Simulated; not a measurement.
NiBi in the rocksalt structure: a workflow

Level of theory: DFT, r²SCAN, scalar-relativistic, collinear spin; plane waves to 500 eV with PAW datasets, 10×10×10 k-mesh, Gaussian smearing of 0.05 eV; PAW files: the program's generated set soft_2.

The cell came from substitution into a structure type; no database entry of this phase was matched, which doesn't show that none exists.

The start:

```
CELL_PARAMETERS angstrom
0.00000 2.71848 2.71848
2.71848 0.00000 2.71848
2.71848 2.71848 0.00000
ATOMIC_POSITIONS crystal
Ni 0.50000 0.50000 0.50000
Bi 0.00000 0.00000 0.00000
```

Starting moments (μB, in the order of the atoms): 0.8, 0.0.

The first steps of the search for zero pressure:

```
run        level  k-mesh        kind  V (Å³/atom)  P (GPa)  gap on the mesh (eV)
  1  PBE, 420 eV   6×6×6  fixed cell        20.09      1.5                 metal
```

(1) At which volume does r²SCAN reach zero pressure?

Answer:

(1) 19.73 Å³/atom, about 1.8 % under the start.

The steps that followed:

```
run        level    k-mesh        kind  V (Å³/atom)  P (GPa)  E − E(final) (meV/atom)  gap on the mesh (eV)
  2  PBE, 420 eV     6×6×6  fixed cell        20.29      0.6                        –                 metal
  3  PBE, 420 eV     6×6×6  fixed cell        20.43      0.0                        –                 metal
  4       r²SCAN  10×10×10  fixed cell        20.43     -2.9                      6.6                 metal
  5       r²SCAN  10×10×10  fixed cell        20.03     -1.3                      1.3                 metal
  6       r²SCAN  10×10×10  fixed cell        19.73      0.0                      0.0                 metal
```

The final structure (symmetry read at 0.01 Å). It takes space group Fm-3m (No. 225, cubic). The conventional cell has a = 5.404 Å, b = 5.404 Å, c = 5.404 Å, α = 90.00°, β = 90.00°, γ = 90.00°. Around Ni (site symmetry m-3m) lie 6 Bi at 2.70 Å. Bi (site symmetry m-3m) has 6 Ni at 2.70 Å as nearest neighbours. (Neighbours are counted to 15 % beyond the shortest distance.)

None of 4 magnetic starts ended more than 0.5 meV/atom under the solution without spin polarisation. At the final geometry the gap, band path included, is zero (metallic) and no site carries a moment. The equation of state gives B0 = 93 GPa and B0′ = 5.9. Against the elements' standard states, run alike and uncorrected, the formation energy is 0.27 eV/atom, so this structure is unstable against them at this level. The runs in the table took roughly 2.8 core-minutes.

**Reading the result.**

With 33 valence electrons in the calculation's cell and no magnetic order, the bands, two electrons each, can't all be full or empty: band theory demands a metal. (Only strong correlation, outside this picture, could make a Mott insulator of it.)

For elements this heavy, spin–orbit coupling would shift levels and gaps; it isn't included here.
